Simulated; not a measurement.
# VO: strain and displacement

```xyz
2
Lattice="0.0000 2.1227 2.1227 2.1227 0.0000 2.1227 2.1227 2.1227 0.0000" Properties=species:S:1:pos:R:3 pbc="T T T"
V     0.0000    0.0000    0.0000
O     2.1227    2.1227    2.1227
```

Atom numbers follow the list: V1, O2.

The structure comes from a relaxation in the same program, started in the rocksalt type, and has space group Fm-3m. Whether it is a known phase or the ground state wasn't checked.

Semilocal functionals without U often leave such compounds metallic or with too small a gap, and the real magnetic order may differ.

The magnetic state is the one reached from the start moments; no search over orders was made, so it needn't be the ground state.

These are results of DFT, PBE, PAW with the program's default frozen-core files, scalar-relativistic, not measurements.

The runs use a Γ-centred 13×13×13 k mesh, Fermi–Dirac smearing of 0.03 eV, cutoff 420 eV, spin-polarised from start moments V1 1.5 μB.

The unchanged cell is at -0.03 GPa, so energy changes include a term −P ΔV where the volume moves.

In a metal, stresses and small energies carry noise from the k mesh.

x, y and z are the Cartesian axes of the cell as listed; fractional coordinates follow a strain, and an engineering shear is twice the off-diagonal strain component.

**Question.** With this change (x and y strained by +2 %, z held), what becomes of the energy and stress and moment?

**Answer.** Energy change +7.2 meV/atom; stress change (xx, yy, zz, yz, xz, xy) -5.74, -5.74, -1.33, 0.00, 0.00, 0.00 GPa, compression positive; moment 1.76 → 2.06 μB.

**Question.** With this change (equal xy, yz and zx engineering shear strains of -1 %), what becomes of the energy and stress and moment?

**Answer.** Energy change -0.4 meV/atom; stress change (xx, yy, zz, yz, xz, xy) -0.19, -0.19, -0.19, -0.53, -0.53, -0.53 GPa, compression positive; moment 1.76 → 1.74 μB.

**Question.** With this change (atom 2 (O) moved by (0.0462, 0.0462, 0.0462) Å), what becomes of the energy and stress and forces and moment?

**Answer.** Energy change +5.6 meV/atom; stress change (xx, yy, zz, yz, xz, xy) 0.32, 0.32, 0.32, -0.22, -0.22, -0.22 GPa, compression positive; change of the force on O2 (-0.163, -0.163, -0.163) eV/Å; moment 1.76 → 1.72 μB.

**Question.** What force constant does this one finite step give for O2 along its displacement (all its periodic images move with it)?

**Answer.** k = −ΔF·u/|u|² = 3.52 eV/Å², so the force pulls the atom back.

Time and hardware: 4 timed runs behind this (inputs of 2 atoms) took 7.1 to 25 s of wall time each, on one thread (processor not recorded). The program was a development build.
